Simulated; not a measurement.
Nb2SiO2: computed properties

Method: DFT PBE, scalar-relativistic, plane waves, PAW.

Cutoff 420 eV; k points 12×12×12 on the computed 5-atom cell (Γ-centred); Gaussian smearing, width 0.10 eV; no spin polarisation.

The structure is relaxed at this level of theory with its symmetry kept, and needn't be the ground state of this composition.

```cif
data_structure
_symmetry_space_group_name_H-M 'I4/mmm'
_symmetry_Int_Tables_number 139
_cell_length_a 3.4514
_cell_length_b 3.4514
_cell_length_c 10.7427
_cell_angle_alpha 90.000
_cell_angle_beta 90.000
_cell_angle_gamma 90.000
_cell_volume 127.97
loop_
_atom_site_label
_atom_site_type_symbol
_atom_site_symmetry_multiplicity
_atom_site_Wyckoff_symbol
_atom_site_fract_x
_atom_site_fract_y
_atom_site_fract_z
_atom_site_occupancy
Nb1 Nb 4 e 0.00000 0.00000 0.36627 1
Si1 Si 2 a 0.00000 0.00000 0.00000 1
O1 O 4 d 0.00000 0.50000 0.25000 1
```

- Space group: I4/mmm (No. 139)
- Volume per atom: 12.80 Å³
- Formation energy from the elements' standard states (uncorrected): -1.444 eV/atom
- Kohn–Sham band gap: none (metal)
- Density of states at the Fermi level: 0.4 states/eV per cell
- Orbital (Löwdin) character within 0.5 eV of the Fermi level: Nb 4d 78 %, O 2p 9 %, Si 3p 8 %
- Bulk modulus: 204 GPa
- Its pressure derivative: 4.4
- Bader charge by site (e): Nb (2 in the cell) 1.69, Si (1 in the cell) -0.99, O (2 in the cell) -1.19

The cell was found from a proposed guess, not taken from experiment. Löwdin shares on free-atom orbitals overweight diffuse shells.

Wall time of the runs with 5 atoms in the input, where recorded: PBE cell relaxation (2 runs), 11 to 52 s each; PBE single point, 64 s. They ran on one thread of Intel Xeon Platinum 8488C (Sapphire Rapids). Launch command: `dft run input.yaml --threads 1 --pin off --max-ram 2560MiB --backend cpu --events-out ev --progress --plain --runs-dir out`. This isn't a like-for-like benchmark. The hosts were shared, so the times are rough. The program was a development build.
